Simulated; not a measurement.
# BaCo2As2: the cost of one run

Program: an electronic-structure code. Level of theory: DFT PBE, scalar-relativistic, plane waves, PAW. These are calculated values, not measurements.

### Step 1. The structure to begin with

The structure is tetragonal, space group I4/mmm (No. 139). The conventional cell has a = 4.002 Å, b = 4.002 Å, c = 12.391 Å, α = 90.00°, β = 90.00°, γ = 90.00°. Ba (site symmetry 4/mmm) is surrounded by 8 As at 3.43 Å and 8 Co at 3.69 Å. Co (site symmetry -4m2) is surrounded by 4 As at 2.31 Å. As (site symmetry 4mm) is surrounded by 4 Co at 2.31 Å.

Structure file:

```
Ba Co As
1.0
    -2.00097    2.00097    6.19561
     2.00097   -2.00097    6.19561
     2.00097    2.00097   -6.19561
Ba Co As
1 2 2
Direct
  0.00000 0.00000 0.00000
  0.75000 0.25000 0.50000
  0.25000 0.75000 0.50000
  0.65708 0.65708 0.00000
  0.34292 0.34292 0.00000
```

Starting moments: Co 1.50 μB.

### Step 2. Relaxing cell and atoms

input.yaml

```yaml
crystal:
  lattice:
    - [-2.0009678431, 2.0009678431, 6.1956056272]
    - [2.0009678431, -2.0009678431, 6.1956056272]
    - [2.0009678431, 2.0009678431, -6.1956056272]
  atoms:
    - { symbol: Ba, position: [0.0, 0.0, 0.0] }
    - { symbol: Co, position: [0.75, 0.25, 0.5], spin: 1.5 }
    - { symbol: Co, position: [0.25, 0.75, 0.5], spin: 1.5 }
    - { symbol: As, position: [0.65708188, 0.65708188, 0.0] }
    - { symbol: As, position: [0.34291812, 0.34291812, 0.0] }
basis:
  ecutwfc: 420
  ecutrho_ratio: 4
kpoints:
  mp_grid: { grid: [14, 14, 14] }
hamiltonian:
  xc: pbe
scf:
  occupations: { method: gaussian, width: 0.05 }
output:
  forces: true
  stress: true
  eigenvalues: true
  populations: true
magnetization:
  spin_polarized: true
relax:
  f_tol: 0.01
  max_steps: 60
  cell: { stress_tol: 0.04 }
```

Command:

```
$ dft run input.yaml --threads 4 --pin off --max-ram 10240MiB --backend cpu --events-out ev --progress --plain --runs-dir out
```

Q: Estimate wall time and peak memory on 4 threads of Intel Xeon at 2.50GHz (Skylake/Cascade Lake), shared host.

About 11 min, with a peak of 1.8 GiB.
